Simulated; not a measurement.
**What settings do to one calculation: Te started on an O site in cubic perovskite SrHfO3, 10 atoms, charge −1**

unnamed code (PAW, plane waves), atoms fixed. The base input:

```yaml
crystal:
  lattice:
    - [8.211132, 0.000000, 0.000000]
    - [0.000000, 4.105566, 0.000000]
    - [0.000000, 0.000000, 4.105566]
  atoms:
    - { symbol: Sr, position: [0.000387, 0.999682, 0.999513] }
    - { symbol: Sr, position: [0.499195, 0.001722, 0.000291] }
    - { symbol: Hf, position: [0.246612, 0.495955, 0.502978], spin: 0.333 }
    - { symbol: Hf, position: [0.749934, 0.492872, 0.503315], spin: 0.333 }
    - { symbol: O, position: [0.254525, 0.506816, 0.999512] }
    - { symbol: O, position: [0.752203, 0.507676, 0.002817] }
    - { symbol: O, position: [0.995895, 0.499468, 0.502446] }
    - { symbol: O, position: [0.252470, 0.997911, 0.501152] }
    - { symbol: O, position: [0.746784, 0.998188, 0.502758] }
    - { symbol: Te, position: [0.500069, 0.495110, 0.504672], spin: 0.333 }
kpoints:
  mp_grid: { grid: [2, 2, 2], shift: [0.5, 0.5, 0.5] }
hamiltonian:
  xc: pbesol
total_charge: -1
magnetization:
  spin_polarized: true
scf:
  occupations: { method: fermi_dirac, width: 0.01 }
output:
  forces: true
  eigenvalues: true
  populations: true
  charged_corrections: { epsilon: 26 }
```

Command:

```sh
dft run in.yaml --threads 8 --pin off --max-ram 13300MiB --runs-dir r --events-out ev --progress --plain
```

It converged in 13 iterations and 2.4 s of wall time on 8 threads of a Platinum 8488C processor, on a host shared with other runs; peak host memory 0.77 GiB; largest force component 21.96 eV/Å. The cutoff was the default, 420 eV. The base isn't a converged reference: it has few k points, and its atoms are unrelaxed, some of them close together, so close that their PAW spheres overlap, which can drive the changes below. Each run below changes the keys shown and caps the iterations.

```
run                                                 changed         ending  iterations  free energy less the base (meV per atom)  rms change of forces (eV/Å)  change of pressure (GPa)  wall time (s, shared host)
  1                             max_iter 9, mixing beta 1.5        refused           –                                         –                            –                         –                           –
  2                dispersion rvv10, xc r2scan, max_iter 60      converged          18                                other zero                        0.225                         –                      18 CPU
  3           n_extra_bands 4, dispersion d3bj, max_iter 90      converged          13                                other zero                        0.003                         –                     2.3 CPU
  4                            max_iter 90, total_charge -2      converged          13                                other zero                        0.339                         –                     2.7 CPU
  5  mixing algorithm anderson, accuracy high, max_iter 100      converged          16                                       0.0                        0.000                         –                     2.8 CPU
  6                                              max_iter 4  not converged           –                                         –                            –                         –                           –
  7                  mixing algorithm anderson, max_iter 50      converged          17                                       0.0                        0.000                         –                     3.2 CPU
  8               xc_grid 3 (2 is the default), max_iter 80      converged          13                                       0.0                        0.000                         –                     3.1 CPU
  9             ecutwfc 480 eV, accuracy high, max_iter 100      converged          14                                      -4.1                        0.010                         –                     2.7 CPU
 10                            max_iter 60, total_charge -2      converged          13                                other zero                        0.339                         –                     2.9 CPU
```

«Other zero»: another functional, charge or dispersion term moves the zero of energy, so the difference says nothing of accuracy.

Which changes leave the result alone, and which of the same physical model moves the forces most?

The forces move by under 0.002 eV/Å in runs 5, 7, 8. Run 9 (ecutwfc 480 eV, accuracy high, max_iter 100) moves them most among the runs with the same functional, charge and dispersion term, by 0.010 eV/Å.

Why did some runs give no result?

- run 1: invalid value for `scf.mixing.beta`: must be finite and in (0, 1]; got 1.5
- run 6: did not converge after 4 iterations: dr2 = 4.26e-2 (threshold 1.00e-7), under the density mixer `msr1`, which `scf.mixing.algorithm: auto` chose by the deck's other keys (type `scf.mixing.algorithm: msr1` to keep it);

Hardware used for the timed runs behind this: 8 threads of Intel Xeon Platinum 8488C. The machines were shared with other jobs. The program was a development build.
